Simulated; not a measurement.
Level of theory: DFT PBE, scalar-relativistic, plane waves, PAW. All cells share a 420 eV cutoff and Γ-centred k meshes spaced at most about 0.3 Å⁻¹ (about 0.25 or finer for metals, 2π included). No spin polarisation.

All energies are static (0 K, no zero-point motion).

Compare these two cells of GeI, each relaxed at this level.

A.

```
CELL_PARAMETERS angstrom
3.79088 0.00000 0.00000
0.00000 3.79088 0.00000
0.00000 0.00000 3.79088
ATOMIC_POSITIONS crystal
Ge 0.00000 0.00000 0.00000
I 0.50000 0.50000 0.50000
```

B.

```
CELL_PARAMETERS angstrom
1.95467 1.12853 4.45147
-1.95467 1.12853 4.45147
0.00000 -2.25706 4.45147
ATOMIC_POSITIONS crystal
Ge 0.50000 0.50000 0.50000
I 0.00000 0.00000 0.00000
```

Task: Which form is favoured at zero pressure, and by what margin per atom?

Result: B is lower, by 81 meV/atom. A has the caesium chloride type, space group Pm-3m (No. 221), 27.2 Å³/atom and no gap on its mesh; B has space group R-3m (No. 166), 29.5 Å³/atom and no gap. Counting I atoms around Ge (those within 1.25 times the shortest such distance or 1.15 times the sum of covalent radii; the shortest distance is added where it is long for a bond), A has Ge 8 from 3.3 Å and B has Ge 6 from 3.2 Å. The lower one is the more open, so pressure narrows the difference. Even the lower one lies +0.29 eV/atom against the reference forms of the elements (uncorrected), so neither is stable at this level. In A, around Ge lie 8 I at 3.28 Å and 6 Ge at 3.79 Å; around I lie 8 Ge at 3.28 Å and 6 I at 3.79 Å. In B, around Ge lie 6 I at 3.17 Å and 6 Ge at 3.91 Å; I is surrounded by 6 Ge at 3.17 Å and 6 I at 3.91 Å. Both come from invented guesses. The lowest form computed isn't among them: it has space group Cmcm (No. 63), 39.8 Å³/atom and lies 269 meV/atom below the best shown.

Spin–orbit coupling, which can matter for I, is left out. In Pm-3m, R-3m an odd number of electrons in the primitive cell allows no gap without spin; a larger cell or a magnetic state could open one. Cells relaxed within their symmetry can be saddle points. Some types were kept out of the candidates beforehand, so the set may lack a known form.
